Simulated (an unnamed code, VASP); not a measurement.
# In2O3 (In2O3 (0001), 8 units) in two plane-wave programs

Wanted: the spread between two codes on one cell, functional and k mesh. The structure shown is the start of the unnamed-code relaxation below; VASP solves that cell, so the two are compared at the walk's first step.

Method: plane waves, with VASP 6.6.1 beside it; PBEsol, in the unnamed code.

## Step 1: The starting structure

The cell holds 40 atoms: 16 In and 24 O. Its edges and angles: a = 5.490 Å, b = 5.490 Å, c = 36.660 Å, α = 90.0°, β = 90.0°, γ = 120.0°. It derives from In2O3 (corundum In2O3). Vacuum lies along c.

## Step 2: unnamed code: relaxation, PBEsol

The unnamed code runs on its default PAW (the set named soft_2) files.

The two programs are compared at the cell with which this relaxation starts, whose forces are those of its first step.

Input file input.yaml:

```yaml
crystal:
  lattice:
    - [5.49, 0.0, 0.0]
    - [-2.745, 4.75447947, 0.0]
    - [0.0, 0.0, 36.65986]
  atoms:
    - { symbol: In, position: [0.66666667, 0.33333333, 0.2455001192] }
    - { symbol: O, position: [0.298, 0.0, 0.2691162305] }
    - { symbol: O, position: [0.0, 0.298, 0.2691162305] }
    - { symbol: O, position: [0.702, 0.702, 0.2691162305] }
    - { symbol: In, position: [0.33333333, 0.66666667, 0.2927323418] }
    - { symbol: In, position: [0.0, 0.0, 0.3114669105] }
    - { symbol: O, position: [0.03533333, 0.66666667, 0.3350830218] }
    - { symbol: O, position: [0.33333333, 0.36866667, 0.3350830218] }
    - { symbol: O, position: [0.63133333, 0.96466667, 0.3350830218] }
    - { symbol: In, position: [0.66666667, 0.33333333, 0.3586991331] }
    - { symbol: In, position: [0.33333333, 0.66666667, 0.3774337018] }
    - { symbol: O, position: [0.96466667, 0.33333333, 0.4010498131] }
    - { symbol: O, position: [0.66666667, 0.63133333, 0.4010498131] }
    - { symbol: O, position: [0.36866667, 0.03533333, 0.4010498131] }
    - { symbol: In, position: [0.0, 0.0, 0.4246659243] }
    - { symbol: In, position: [0.66666667, 0.33333333, 0.4434004931] }
    - { symbol: O, position: [0.702, 0.0, 0.4670166044] }
    - { symbol: O, position: [0.0, 0.702, 0.4670166044] }
    - { symbol: O, position: [0.298, 0.298, 0.4670166044] }
    - { symbol: In, position: [0.33333333, 0.66666667, 0.4906327156] }
    - { symbol: In, position: [0.0, 0.0, 0.5093672844] }
    - { symbol: O, position: [0.63133333, 0.66666667, 0.5329833956] }
    - { symbol: O, position: [0.33333333, 0.96466667, 0.5329833956] }
    - { symbol: O, position: [0.03533333, 0.36866667, 0.5329833956] }
    - { symbol: In, position: [0.66666667, 0.33333333, 0.5565995069] }
    - { symbol: In, position: [0.33333333, 0.66666667, 0.5753340757] }
    - { symbol: O, position: [0.36866667, 0.33333333, 0.5989501869] }
    - { symbol: O, position: [0.66666667, 0.03533333, 0.5989501869] }
    - { symbol: O, position: [0.96466667, 0.63133333, 0.5989501869] }
    - { symbol: In, position: [0.0, 0.0, 0.6225662982] }
    - { symbol: In, position: [0.66666667, 0.33333333, 0.6413008669] }
    - { symbol: O, position: [0.298, 0.0, 0.6649169782] }
    - { symbol: O, position: [0.0, 0.298, 0.6649169782] }
    - { symbol: O, position: [0.702, 0.702, 0.6649169782] }
    - { symbol: In, position: [0.33333333, 0.66666667, 0.6885330895] }
    - { symbol: In, position: [0.0, 0.0, 0.7072676582] }
    - { symbol: O, position: [0.03533333, 0.66666667, 0.7308837695] }
    - { symbol: O, position: [0.33333333, 0.36866667, 0.7308837695] }
    - { symbol: O, position: [0.63133333, 0.96466667, 0.7308837695] }
    - { symbol: In, position: [0.66666667, 0.33333333, 0.7544998808] }
kpoints:
  mp_grid: { grid: [6, 6, 1] }
hamiltonian:
  xc: pbesol
scf:
  occupations: { method: fermi_dirac, width: 0.03 }
  convergence: { dr2_threshold: 1.0e-09 }
efield:
  axis: 3
  dipole_correction: true
  ramp_position: 0.97
  ramp_width: 0.06
relax:
  f_tol: 0.003
  max_steps: 100
output:
  write_potential: true
  write_density: true
  volumetric_format: npy
```

Started as:

```sh
dft run input.yaml --threads 16 --pin off --max-ram 32768MiB --backend cpu --events-out ev --progress --plain --runs-dir out
```

Numbers of over 12 decimals in the logs are rounded to 6 here.

Log:

```text
Engine: dft, aarch64-unknown-linux-gnu
Pseudopotentials: kind: paw
Pseudopotential: In, paw, valence charge 13, recommended cutoff 420 eV (normal), In.paw
Pseudopotential: O, paw, valence charge 6, recommended cutoff 420 eV (normal), O.paw
Functional definition: PBEsol
  exchange = pbesol_x
  correlation = pbesol_c
Crystal: 40 atoms, lattice volume = 956.899 Å³
Basis set: ecut = 420 eV, 18609 PW (Γ), exchange–correlation on 80×80×500 points (8 copies of the dense FFT grid, shifted against one another)
Bands: 216, of which v1, the nominal top of the filled ones, is band 176 counted from 1 (175 counted from 0)
Symmetry: 3 space group operations
k-points: 8 of 36 (time reversal used)
Non-local potential: In, projectors of the file, l = 0: 2, l = 1: 2, l = 2: 2, l = 3: 2
Non-local potential: O, projectors of the file, l = 0: 2, l = 1: 2, l = 2: 1
PAW form: soft (Blöchl's): semilocal exchange-correlation on the pseudo side does not see the compensation charge
PAW frozen core: In, regenerated for the run's functional, and the local potential with it (the file was generated under x = pbe(κ = 0.804, μ = 0.219515), c = pbe(β = 0.066725))
PAW frozen core: O, regenerated for the run's functional, and the local potential with it (the file was generated under x = pbe(κ = 0.804, μ = 0.219515), c = pbe(β = 0.066725))
PAW one-centre angular grid: In, 590 points (default); XC on 64 Gauss nodes
PAW one-centre angular grid: O, 110 points (default); XC on 64 Gauss nodes
Initial density: superposition of atomic densities (neutral atoms: chi_scale 0, normalization atom), corrected by the library's trained network
Initial wavefunctions: pseudopotential atomic-orbital guess
Functional: x = pbesol(κ = 0.804, μ = 0.123457), c = pbesol(β = 0.046)
SCF iter   1: F=—  HF=-101864.147901 eV  |F-HF|=—  |Δ(HF+E_count)|=         —  Δρ=1.23e-2  dr2=1.41e0  ethr=1.77e-3  p=-0.000 e·Å  D=-8.33e-14 V/Å  ΔV_dip=0.00 eV  dr2_dipole=1.87e-7  V_vac-E_F(+/−)=4.54/4.54 eV  ⟨swp⟩=6.0  Hψ=6619  notcnv=0  defer=229
efield: sawtooth ramp at fractional position 0.9700 (set: `efield.ramp_position`, or a place that a band, a saddle search or an elastic batch's reference lends), width 0.0600; the density the first Hamiltonian is built on has a dipole p = -0.000 e·Å; the dipole correction subtracts the counter field D = -8.33e-14 V/Å, which shifts the + side's vacuum level by +0.00 eV against the − side's; the planar-averaged density in the ramp window peaks in size at 1.1e-5 e/Å³
preconditioner: auto → LDOS  [insulator: Δε(μ)=0.164 eV  Ē_g=15.092 eV  σ=0.030 eV  W_gap=0.83  n_scr=182 (ndim 8)  ℏωp=22.5 eV  f_vac=0.445  D(μ)=1.77/eV (n_scr^D=6)  ε∞_Penn≈3.2  β→1.0]
SCF iter   2: F=—  HF=-101864.877578 eV  |F-HF|=—  |Δ(HF+E_count)|=   7.30e-1  Δρ=2.20e-2  dr2=4.00e0  ethr=4.00e-4  p=0.001 e·Å  D=1.17e-4 V/Å  ΔV_dip=-0.00 eV  dr2_dipole=1.33e-6  V_vac-E_F(+/−)=4.19/4.19 eV  ⟨swp⟩=3.0  Hψ=3495  notcnv=0  defer=271  recentre
SCF iter   3: F=—  HF=-101863.801890 eV  |F-HF|=—  |Δ(HF+E_count)|=    1.08e0  Δρ=9.15e-4  dr2=1.54e-2  ethr=4.00e-4  p=-0.000 e·Å  D=-1.09e-5 V/Å  ΔV_dip=0.00 eV  dr2_dipole=4.66e-9  V_vac-E_F(+/−)=4.35/4.35 eV  ⟨swp⟩=3.4  Hψ=3881  notcnv=0  defer=270
SCF iter   4: F=—  HF=-101863.799884 eV  |F-HF|=—  |Δ(HF+E_count)|=   2.01e-3  Δρ=4.53e-4  dr2=2.51e-3  ethr=4.38e-6  p=0.000 e·Å  D=4.84e-6 V/Å  ΔV_dip=-0.00 eV  dr2_dipole=3.70e-8  V_vac-E_F(+/−)=4.25/4.25 eV  ⟨swp⟩=2.5  Hψ=2772  notcnv=0  defer=267
SCF iter   5: F=—  HF=-101863.799641 eV  |F-HF|=—  |Δ(HF+E_count)|=   2.43e-4  Δρ=1.14e-4  dr2=4.53e-4  ethr=7.12e-7  p=0.000 e·Å  D=5.73e-6 V/Å  ΔV_dip=-0.00 eV  dr2_dipole=3.05e-8  V_vac-E_F(+/−)=4.24/4.24 eV  ⟨swp⟩=2.0  Hψ=2754  notcnv=0  defer=267
SCF iter   6: F=—  HF=-101863.799641 eV  |F-HF|=—  |Δ(HF+E_count)|=   1.47e-7  Δρ=4.81e-5  dr2=9.79e-5  ethr=1.29e-7  p=0.000 e·Å  D=9.61e-7 V/Å  ΔV_dip=-0.00 eV  dr2_dipole=1.12e-8  V_vac-E_F(+/−)=4.23/4.23 eV  ⟨swp⟩=2.0  Hψ=2253  notcnv=0  defer=267
SCF iter   7: F=—  HF=-101863.799658 eV  |F-HF|=—  |Δ(HF+E_count)|=   1.71e-5  Δρ=2.97e-5  dr2=3.42e-5  ethr=2.78e-8  p=0.000 e·Å  D=3.76e-6 V/Å  ΔV_dip=-0.00 eV  dr2_dipole=1.54e-8  V_vac-E_F(+/−)=4.23/4.23 eV  ⟨swp⟩=2.0  Hψ=2248  notcnv=0  defer=267
SCF iter   8: F=—  HF=-101863.799653 eV  |F-HF|=—  |Δ(HF+E_count)|=   4.88e-6  Δρ=1.25e-5  dr2=5.32e-6  ethr=9.73e-9  p=0.000 e·Å  D=1.80e-6 V/Å  ΔV_dip=-0.00 eV  dr2_dipole=5.90e-9  V_vac-E_F(+/−)=4.23/4.23 eV  ⟨swp⟩=2.0  Hψ=2058  notcnv=0  defer=267
SCF iter   9: F=—  HF=-101863.799743 eV  |F-HF|=—  |Δ(HF+E_count)|=   8.95e-5  Δρ=5.35e-6  dr2=4.30e-7  ethr=1.51e-9  p=0.000 e·Å  D=1.55e-6 V/Å  ΔV_dip=-0.00 eV  dr2_dipole=3.77e-9  V_vac-E_F(+/−)=4.23/4.23 eV  ⟨swp⟩=2.0  Hψ=2894  notcnv=0  defer=267
[...]
k-point 2: bands = [... 172 lower, 1.4104, 1.4130, 1.5326, 1.5561, 4.8526, 5.0175, 5.3769, 5.8505, ... 36 higher]
  k-point 7: bands = [... 172 lower, 1.3906, 1.3906, 1.5410, 1.5450, 5.7997, 5.8001, 6.4908, 6.5506, ... 36 higher]
--- Relaxed structure (9 steps of the walk, 8 accepted, 0 SCFs on fresh bases) ---
  F+E_penalty+E_count = -101866.29751005 eV   max|allowed force component| = 2.557e-3 eV/Å
  atoms:
    - { symbol: In, position: [0.666667, 0.333333, 0.264479] }
    - { symbol: O, position: [0.293885, -0.016490, 0.266431] }
    - { symbol: O, position: [0.016490, 0.310374, 0.266431] }
    - { symbol: O, position: [0.689626, 0.706115, 0.266431] }
    - { symbol: In, position: [0.333333, 0.666667, 0.292280] }
    - { symbol: In, position: [-2.18556878743069e-17, -2.4678761871285626e-17, 0.304811] }
    - { symbol: O, position: [0.028815, 0.665778, 0.333250] }
    - { symbol: O, position: [0.334222, 0.363037, 0.333250] }
    - { symbol: O, position: [0.636963, 0.971185, 0.333250] }
    - { symbol: In, position: [0.666667, 0.333333, 0.359107] }
    - { symbol: In, position: [0.333333, 0.666667, 0.375704] }
    - { symbol: O, position: [0.965734, 0.336978, 0.400753] }
    - { symbol: O, position: [0.663022, 0.628756, 0.400753] }
    - { symbol: O, position: [0.371244, 0.034266, 0.400753] }
    - { symbol: In, position: [-2.18556878743069e-17, -2.4678761871285626e-17, 0.423951] }
    - { symbol: In, position: [0.666667, 0.333333, 0.443581] }
    - { symbol: O, position: [0.704836, 0.000192715, 0.466881] }
    - { symbol: O, position: [-0.000192715, 0.704643, 0.466881] }
    - { symbol: O, position: [0.295357, 0.295164, 0.466881] }
    - { symbol: In, position: [0.333333, 0.666667, 0.490424] }
    - { symbol: In, position: [-2.18556878743069e-17, -2.4678761871285626e-17, 0.509576] }
    - { symbol: O, position: [0.628498, 0.666474, 0.533119] }
    - { symbol: O, position: [0.333526, 0.962024, 0.533119] }
    - { symbol: O, position: [0.037976, 0.371502, 0.533119] }
    - { symbol: In, position: [0.666667, 0.333333, 0.556419] }
    - { symbol: In, position: [0.333333, 0.666667, 0.576049] }
    - { symbol: O, position: [0.367600, 0.329689, 0.599247] }
    - { symbol: O, position: [0.670311, 0.037911, 0.599247] }
    - { symbol: O, position: [0.962089, 0.632400, 0.599247] }
    - { symbol: In, position: [-2.18556878743069e-17, -2.4678761871285626e-17, 0.624296] }
    - { symbol: In, position: [0.666667, 0.333333, 0.640893] }
    - { symbol: O, position: [0.304519, 0.000888714, 0.666750] }
    - { symbol: O, position: [-0.000888714, 0.303630, 0.666750] }
    - { symbol: O, position: [0.696370, 0.695481, 0.666750] }
    - { symbol: In, position: [0.333333, 0.666667, 0.695189] }
    - { symbol: In, position: [-2.18556878743069e-17, -2.4678761871285626e-17, 0.707720] }
    - { symbol: O, position: [0.039449, 0.683156, 0.733569] }
    - { symbol: O, position: [0.316844, 0.356292, 0.733569] }
    - { symbol: O, position: [0.643708, 0.960551, 0.733569] }
    - { symbol: In, position: [0.666667, 0.333333, 0.735521] }
```

The job ended after 3.4 min (16 threads of Arm Neoverse V1, shared host; peak memory 6.8 GiB).

In the SCF lines HF is the Harris–Foulkes energy and dr2 the Hartree energy of the density residual, in eV; the loop may stop once dr2 is under the threshold and the program's other checks hold. Hψ counts applications of the Hamiltonian.

## Step 3: VASP: single point, PBEsol, start cell

The same cell, functional, mesh and smearing now go to VASP, with its own data sets.

Lines of VASP's logs that name or quote its potential files are left out.

Input file INCAR:

```
SYSTEM = In2O3
PREC = Accurate
ENCUT = 520
EDIFF = 1E-06
NELM = 120
ISMEAR = -1
SIGMA = 0.03
LREAL = Auto
ALGO = Normal
GGA = PS
NBANDS = 204
LORBIT = 11
LWAVE = .FALSE.
LCHARG = .FALSE.
ISIF = 2
LDIPOL = .TRUE.
IDIPOL = 3
DIPOL = 0.5 0.5 0.5
LVHAR = .TRUE.
LASPH = .TRUE.
GGA_COMPAT = .FALSE.
EFERMI = MIDGAP
NELMDL = -8
KPAR = 4
```

Input file POSCAR:

```
In2O3
1.0
    5.4900000000      0.0000000000      0.0000000000
   -2.7450000000      4.7544794700      0.0000000000
    0.0000000000      0.0000000000     36.6598600000
In O
16 24
Direct
    0.6666666151      0.3333332303      0.2455001192
    0.3333332818      0.6666665636      0.2927323509
    0.9999999484      0.9999998970      0.3114669014
    0.6666666151      0.3333332303      0.3586991331
    0.3333332818      0.6666665636      0.3774337109
    0.9999999484      0.9999998970      0.4246659153
    0.6666666151      0.3333332303      0.4434004931
    0.3333332818      0.6666665636      0.4906327247
    0.9999999484      0.9999998970      0.5093672753
    0.6666666151      0.3333332303      0.5565995069
    0.3333332818      0.6666665636      0.5753340847
    0.9999999484      0.9999998970      0.6225662891
    0.6666666151      0.3333332303      0.6413008669
    0.3333332818      0.6666665636      0.6885330986
    0.9999999484      0.9999998970      0.7072676491
    0.6666666151      0.3333332303      0.7544998808
    0.2979999423      0.9999998877      0.2691162214
    0.9999999577      0.2979999001      0.2691162214
    0.7019999453      0.7019999032      0.2691162214
    0.0353332880      0.6666665729      0.3350830309
    0.3333332725      0.3686665605      0.3350830309
    0.6313332849      0.9646665574      0.3350830309
    0.9646665749      0.3333332303      0.4010498131
    0.6666666151      0.6313331901      0.4010498131
    0.3686666553      0.0353332705      0.4010498131
    0.7019999453      0.9999998877      0.4670165953
    0.9999999577      0.7019999032      0.4670165953
    0.2979999423      0.2979999001      0.4670165953
    0.6313332849      0.6666665729      0.5329834047
    0.3333332725      0.9646665574      0.5329834047
    0.0353332880      0.3686665605      0.5329834047
    0.3686666553      0.3333332303      0.5989501869
    0.6666666151      0.0353332705      0.5989501869
    0.9646665749      0.6313331901      0.5989501869
    0.2979999423      0.9999998877      0.6649169691
    0.9999999577      0.2979999001      0.6649169691
    0.7019999453      0.7019999032      0.6649169691
    0.0353332880      0.6666665729      0.7308837786
    0.3333332725      0.3686665605      0.7308837786
    0.6313332849      0.9646665574      0.7308837786
```

Input file KPOINTS:

```
Automatic mesh
0
Gamma
6 6 1
0 0 0
```

Potentials, in the order of the species: In_d and O (PBE family, release 64).

Started as:

```sh
mpirun -np 4 vasp_std
```

Log:

```text
[banner, memory and clock lines left out]
running    4 mpi-ranks, on    1 nodes
[...]
|                                                                             |
|               ----> ADVICE to this user running VASP <----                  |
|                                                                             |
|     You enforced a specific xc type in the INCAR file but a different       |
|     [... a line on the potential file left out ...]
|     I HOPE YOU KNOW WHAT YOU ARE DOING!                                     |
|                                                                             |

 LDA part: xc-table for (Slater+PW92), standard interpolation
 POSCAR, INCAR and KPOINTS ok, starting setup
[...]
entering main loop
       N       E                     dE             d eps       ncg     rms          rms(c)
DAV:   1     0.567540025180E+04    0.56754E+04   -0.15452E+05  3328   0.203E+03
DAV:   2     0.114777602094E+04   -0.45276E+04   -0.44048E+04  3560   0.594E+02
DAV:   3    -0.958364726819E+02   -0.12436E+04   -0.11925E+04  3532   0.309E+02
DAV:   4    -0.266086971039E+03   -0.17025E+03   -0.16797E+03  4304   0.110E+02
[...]
DAV:  32    -0.231065932546E+03   -0.63213E-05   -0.20003E-07  2064   0.183E-03    0.214E-04
DAV:  33    -0.231065934263E+03   -0.17176E-05   -0.10938E-07  2152   0.162E-03    0.138E-04
DAV:  34    -0.231065934815E+03   -0.55136E-06   -0.67102E-08  2120   0.691E-04
   1 F= -.23106593E+03 E0= -.23106382E+03  d E =-.423221E-02
```

Parts of OUTCAR (step 3):

```text
  Total        1.9444508      1.9444508     -4.9986420     -0.0000000      0.0000000     -0.0000000
  in kB        3.2556778      3.2556778     -8.3694419     -0.0000001      0.0000000     -0.0000000
  external PRESSURE =      -0.6193621 kB  Pullay stress =       0.0000000 kB

 POSITION                                       TOTAL-FORCE (eV/Angst)
 -----------------------------------------------------------------------------------
      2.74500      1.58483      9.00000        -0.000000      0.000000      3.458751
      0.00000      3.16965     10.73153        -0.000000      0.000000     -0.369117
      2.74500      4.75448     11.41833        -0.000000      0.000000     -1.370548
      2.74500      1.58483     13.14986        -0.000000      0.000000     -0.105821
      0.00000      3.16965     13.83667        -0.000000      0.000000     -0.033048
      2.74500      4.75448     15.56819        -0.000000      0.000000     -0.026204
      2.74500      1.58483     16.25500        -0.000000      0.000000     -0.016631
      0.00000      3.16965     17.98653        -0.000000      0.000000      0.023064
      2.74500      4.75448     18.67333        -0.000000      0.000000     -0.023064
      2.74500      1.58483     20.40486        -0.000000      0.000000      0.016631
      0.00000      3.16965     21.09167        -0.000000      0.000000      0.026204
      2.74500      4.75448     22.82319        -0.000000      0.000000      0.033048
      2.74500      1.58483     23.51000        -0.000000      0.000000      0.105821
      0.00000      3.16965     25.24153        -0.000000      0.000000      1.370548
[...]
-----------------------------------------------------------------------------------
    total drift:                                0.000006      0.014623     -0.005016

  FREE ENERGIE OF THE ION-ELECTRON SYSTEM (eV)
  ---------------------------------------------------
  free  energy   TOTEN  =      -231.0659348147 eV

  energy  without entropy=     -231.0617026075  energy(sigma->0) =     -231.06381871

[... 2 further parts left out ...]
[key lines of the parts left out:]
E-fermi :   1.0388
```

## Step 4: Comparison

Known differences besides the potentials themselves: the cutoff is 420 eV in the unnamed code and 520 eV in VASP (PREC = Accurate, projectors in real space); the unnamed code makes its cores anew for this functional, VASP keeps those of its PBE data sets. Total energies have different zeros and are not compared.

Forces on 7 of the 40 atoms, those with the largest forces and the largest differences (eV/Å; atoms numbered as in POSCAR):

```tsv
atom	unnamed code x, y, z	VASP x, y, z
In1	0.000, 0.000, 3.509	0.000, 0.000, 3.459
In3	0.000, 0.000, -1.330	0.000, 0.000, -1.371
In14	0.000, 0.000, 1.330	0.000, 0.000, 1.371
In16	0.000, 0.000, -3.509	0.000, 0.000, -3.459
O38	-0.859, -0.483, 0.735	-0.826, -0.469, 0.740
O39	0.848, -0.502, 0.735	0.819, -0.481, 0.740
O40	0.011, 0.985, 0.735	0.006, 0.950, 0.740
```

The forces differ by 14 meV/Å r.m.s., which is 2.5 % of the r.m.s. force of 0.556 eV/Å (both taken over all components). Where the cell holds vacuum, a pressure given here is an average over it and none of the material.

## Step 5: Results

```json
{"r.m.s. force difference (single point, PBEsol, start cell)": "2.5 % of the r.m.s. force"}
```

What this shows: The r.m.s. force difference is 2.5 % of the r.m.s. force (single point, PBEsol, start cell), within the 3 % picked in this series as the mark of a large difference. How closely two codes agree says nothing of how well the functional describes the real material.

[Lines on the potential files, build, host, timing and source positions are cut from VASP's logs without a mark.]

[Logs are printed without paths, hosts, clocks, repeated set-up lines and the standing remarks that a program may print on its own settings, such as how far it seeks lower states.]

[Hosts, paths, dates, database ids (printed as entryN), source tags and the programs' standing remarks are cut or masked in the printed files.]

[VASP runs that did not converge can be left out without a line of their own.]
